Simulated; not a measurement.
**CaCu5-type ThIr5**

Method: PBE, scalar-relativistic; no spin polarisation; PAW, 420 eV, Γ-centred 6×6×8 mesh, 0.05 eV Gaussian smearing. The datasets are the program's generated set soft_2.

```
Th Ir
1.0
     5.32962    0.00000    0.00000
    -2.66481    4.61558    0.00000
     0.00000    0.00000    4.36734
Th Ir
1 5
Cartesian
  0.0000 0.0000 0.0000
  0.0000 3.0771 0.0000
  2.6648 1.5385 0.0000
  2.6648 0.0000 2.1837
  1.3324 2.3078 2.1837
  -1.3324 2.3078 2.1837
```

The start was a prototype's sites filled with these elements; the Crystallography Open Database holds the compound in this structure.

Cell and atoms are those of this level's equilibrium.

The cell has space group P6/mmm (read at 0.01 Å). In it the stress is 0.01, 0.01, -0.01, 0.00, 0.00, 0.00 GPa and the largest force component 0.000 eV/Å. Each change below starts from this cell, without further relaxation. Stress is in GPa, positive in compression, in the order xx, yy, zz, yz, xz, xy; energies are counted from the cell above and are free energies with the smearing's entropy, which match forces and stress in a metal.

**Question.** What happens when atom 1 (Th) is moved by 0.05 Å along x?

**Answer.** The energy changes by 6.2 meV per cell, and the force on it along the shift is -0.254 eV/Å (−F/u = 5.07 eV/Å²). Stress: 0.13, 0.07, 0.03, 0.00, 0.00, 0.00.
| atom | Fx (eV/Å) | Fy | Fz |
| --- | --- | --- | --- |
| Th1 | -0.254 | 0.000 | 0.000 |
| Ir2 | 0.114 | -0.005 | 0.000 |
| Ir3 | 0.114 | 0.005 | 0.000 |
| Ir4 | 0.047 | 0.000 | 0.000 |
| Ir5 | -0.011 | 0.033 | 0.000 |
| Ir6 | -0.011 | -0.033 | 0.000 |
In a harmonic crystal the energy would rise by −½F·u = ½ × 5.07 × 0.05² eV = 6.3 meV, which matches.

**Question.** What happens when atom 4 (Ir) is moved by 0.12 Å along y?

**Answer.** The energy changes by 96.2 meV per cell, and the force on it along the shift is -1.701 eV/Å (−F/u = 14.17 eV/Å²). Stress: 0.90, 1.34, 0.43, 0.00, 0.00, 0.00.
| atom | Fx (eV/Å) | Fy | Fz |
| --- | --- | --- | --- |
| Th1 | 0.000 | -0.065 | 0.000 |
| Ir2 | 0.000 | 0.217 | 0.000 |
| Ir3 | 0.000 | 0.252 | 0.000 |
| Ir4 | 0.000 | -1.701 | 0.000 |
| Ir5 | -0.756 | 0.648 | 0.000 |
| Ir6 | 0.756 | 0.648 | 0.000 |
In a harmonic crystal the energy would rise by −½F·u = ½ × 14.17 × 0.12² eV = 102.1 meV, close to the run's value; the rest is anharmonic or numerical.

**Question.** A single strain component, atoms carried along, gave the stress 0.02, 0.02, 0.02, 0.00, -1.07, 0.00. Which component, and about how large?

**Answer.** An engineering strain of 1 % in xz; the energy changes by 3.6 meV per cell.

**Question.** What stress follows from an engineering strain of 2 % in yy, atoms carried along?

**Answer.** -3.72, -6.78, -2.81, 0.00, 0.00, 0.00 GPa; the energy changes by 46.6 meV per cell.
```
atom  Fx (eV/Å)      Fy     Fz
 Th1      0.000   0.000  0.000
 Ir2      0.000  -0.014  0.000
 Ir3      0.000   0.014  0.000
 Ir4      0.000   0.000  0.000
 Ir5      0.000   0.000  0.000
 Ir6      0.000   0.000  0.000
```
The change of the stress over the strain gives a clamped-atom stiffness of about 339 GPa for this component, a secant value that lies under the elastic constant in tension and over it in compression, by several per cent for each per cent of strain.
In a harmonic crystal the energy would rise by V(½Cε² − σ₀ε), with σ₀ the stress of the unstrained cell, = 45.4 meV, which matches.

**Question.** All atoms and the cell are disturbed at random:
```
CELL_PARAMETERS angstrom
5.39204 0.00420 0.02778
-2.69238 4.72146 -0.04187
0.02276 -0.02647 4.31475
ATOMIC_POSITIONS crystal
Th 0.01698 0.01289 0.99984
Ir 0.33434 0.66578 0.98413
Ir 0.65439 0.33298 0.00061
Ir 0.49468 0.99136 0.51568
Ir 0.49947 0.49770 0.52475
Ir 0.00015 0.49929 0.47499
```
Give the energy change, the stress and the forces.

**Answer.** 355.8 meV per cell; stress -5.20, -6.70, 4.07, 0.45, -1.23, -0.34 GPa.
| atom | Fx (eV/Å) | Fy | Fz |
| --- | --- | --- | --- |
| Th1 | -0.354 | -0.234 | 0.155 |
| Ir2 | -0.281 | 0.122 | 1.802 |
| Ir3 | 0.415 | 0.035 | 0.204 |
| Ir4 | 0.017 | 0.420 | -1.102 |
| Ir5 | 0.419 | -0.243 | -1.679 |
| Ir6 | -0.216 | -0.100 | 0.620 |

**Question.** All atoms and the cell are disturbed at random:
```xyz
6
Lattice="5.3477 0.0375 -0.0345 -2.6413 4.6322 -0.0054 -0.0283 -0.0214 4.3614" Properties=species:S:1:pos:R:3 pbc="T T T"
Th    0.0393    0.0206    0.0593
Ir    0.0761    3.0366   -0.0978
Ir    2.6390    1.5937   -0.0952
Ir    2.7520    0.0360    2.0809
Ir    1.2898    2.3581    2.3213
Ir   -1.4261    2.2623    2.1938
```
Give the energy change, the stress and the forces.

**Answer.** 548.3 meV per cell; stress 0.53, -0.78, 6.18, 1.09, -1.17, -1.27 GPa.
```
atom  Fx (eV/Å)      Fy      Fz
 Th1     -0.019  -0.175   0.178
 Ir2     -1.091   0.751   2.592
 Ir3      0.614  -0.450   1.745
 Ir4     -0.575  -0.598  -0.085
 Ir5      0.156  -0.374  -3.700
 Ir6      0.915   0.845  -0.730
```

Scalar-relativistic only: spin–orbit splittings of the heavy atoms' levels are missing.

Displacing the Th sublattice in the plane meets a much weaker restoring force (5.07 eV/Å²) than displacing one Ir of the kagome layer along y (14.17 eV/Å²). In the latter case the reaction falls mainly on the other two kagome Ir atoms, which suggests a stiff network of short Ir–Ir contacts held by partly filled 5d states, with the large, electropositive Th more loosely held in its cage. The small reaction on Th is partly geometric, since this shift is perpendicular to the nearest Th–Ir directions.

Under yy strain, Th and the kagome Ir stay on inversion centres and feel no force, while the remaining Ir atoms feel only 0.014 eV/Å. Internal relaxation should therefore barely lower the stiffness of 339 GPa. The xz shear response is clearly softer, as it changes bond lengths less directly.

Because each shift is repeated in every cell, these force constants describe whole sublattices and do not exclude an instability at finite wavevector.

Cost: 7 timed runs behind this (PBE single point; inputs of 6 atoms) took 7.4 to 39 s of wall time each (median 15 s), on 4 threads of AMD EPYC 7R43 (Zen 3). Launch command: `dft run input.yaml --threads 4 --pin off --max-ram 8192MiB --backend cpu --events-out ev --progress --plain --runs-dir out`. The hosts were shared, so the times are rough. The program was a development build.
